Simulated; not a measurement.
# GeSe2: the cell at several levels of theory

The task here is to estimate one member of a computed series from the others.

Program: an electronic-structure code. PAW datasets, plane waves, zero pressure. Values at 0 K without nuclear motion; spin polarisation is off, and the phase may be a hypothetical one.

### Starting point

The sheet's in-plane cell has a = 3.573 Å, b = 3.573 Å (γ = 120.0°), and its outermost atoms lie 2.90 Å apart along the normal. Ge has 6 Se at 2.52 Å; Se has 3 Ge at 2.52 Å.

Coordinates:

```cif
data_structure
_symmetry_space_group_name_H-M 'P 1'
_symmetry_Int_Tables_number 1
_cell_length_a 3.5727
_cell_length_b 3.5727
_cell_length_c 18.0000
_cell_angle_alpha 90.000
_cell_angle_beta 90.000
_cell_angle_gamma 120.000
_cell_volume 198.98
loop_
_atom_site_label
_atom_site_type_symbol
_atom_site_fract_x
_atom_site_fract_y
_atom_site_fract_z
_atom_site_occupancy
Ge1 Ge 0.00000 0.00000 0.50000 1
Se1 Se 0.33333 0.66667 0.58065 1
Se2 Se 0.66667 0.33333 0.41935 1
```
Two periodic directions, a and b.

The first run:

Contents of input.yaml:

```yaml
crystal:
  lattice:
    - [3.57271716, 0.0, 0.0]
    - [-1.78635858, 3.0940638211, 0.0]
    - [0.0, 0.0, 18.0]
  atoms:
    - { symbol: Ge, position: [0.0, 0.0, 0.5] }
    - { symbol: Se, position: [0.3333333333, 0.6666666667, 0.5806517137] }
    - { symbol: Se, position: [0.6666666667, 0.3333333333, 0.4193482863] }
  periodic: [true, true, false]
kpoints:
  mp_grid: { grid: [12, 12, 1] }
hamiltonian:
  xc: pbe
scf:
  occupations: { method: fermi_dirac, width: 0.02 }
relax:
  f_tol: 0.005
  cell: {}
```

Steps of the session up to this table: Relaxing with PBE; r2SCAN: cell and atoms; Relaxation with PBEsol; Relaxing with LDA; Relaxation with HSE06.

One table of the session follows, with a row left open; its other results are not shown here.

```
 level  a (Å)  area (Å²/atom)
   PBE      ?               ?
r2SCAN  3.605           3.753
PBEsol  3.565           3.668
   LDA  3.529           3.595
 HSE06  3.596           3.734
```

Estimate the missing values for PBE.

The run gave: a (Å): 3.628; area (Å²/atom): 3.800. In the column «a (Å)» it is the highest.

LDA gives the smallest cell and PBE the largest; they differ by 5.7 % in area, a mean of 2.8 % in length. The meshes differ: PBE 12×12×1, r2SCAN 12×12×1, PBEsol 12×12×1, LDA 12×12×1, HSE06 6×6×1.

To keep in mind: Warnings in the runs' records: band table not solved further, slab cell height set, xc potential rough in thin density.

Wall time of the runs with 3 atoms in the input: LDA relaxation, 11 s; PBEsol relaxation, 14 s; PBE relaxation, 14 s; r2SCAN relaxation, 31 s; HSE06 relaxation, 1.7 min. They ran on one NVIDIA H100 GPU, with 2 threads of AMD EPYC 7R13 (Zen 3). Each time covers all that its run computed. The hosts were shared, so the times are rough. The program was a development build.
